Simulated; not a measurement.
The calculation used DFT PBE, scalar-relativistic, plane waves, PAW. Settings: cutoff 420 eV, Γ-centred meshes spaced at most about 0.3 Å⁻¹, and about 0.25 Å⁻¹ or finer for metals (2π included), Gaussian smearing. No spin polarisation.

These are static total energies at zero pressure.

Task: Order these relaxed structures of Ti3GePt by energy, lowest first, with the energy over the lowest of them.
A.

```xyz
5
Lattice="5.2583 0.0000 0.0000 -2.6291 4.5538 0.0000 0.0000 0.0000 4.5545" Properties=species:S:1:pos:R:3 pbc="T T T"
Ti    2.6291    0.0000    2.2773
Ti   -1.3146    2.2769    2.2773
Ti    1.3146    2.2769    2.2773
Ge    0.0000    0.0000    2.2773
Pt    0.0000    0.0000    0.0000
```

B.

```xyz
5
Lattice="4.7796 0.0000 0.0000 0.0000 4.7796 0.0000 0.0000 0.0000 4.7796" Properties=species:S:1:pos:R:3 pbc="T T T"
Ti    2.3898    0.0000    2.3898
Ti    0.0000    2.3898    2.3898
Ti    2.3898    2.3898    0.0000
Ge    0.0000    0.0000    0.0000
Pt    2.3898    2.3898    2.3898
```

Result: B (0 meV/atom), A (260 meV/atom). Forms: B antiperovskite type, Pm-3m; A P6/mmm. Counting Pt or Ti atoms around Ge (for each partner element, those within 1.25 times its shortest distance or 1.15 times the sum of covalent radii, where it is the nearest in units of that sum or under 1.3; the shortest distance is added where it is long for a bond): B has Ge 12 from 3.4 Å; A has Ge 8. Both come from invented guesses. Even the lowest of the cells shown lies +0.25 eV/atom against the elements.

Spin–orbit coupling, which can matter for Pt, is left out. Cells relaxed within their symmetry can be saddle points. Some structure types and database cells were kept out of the candidates from the start, so a known form may be missing.
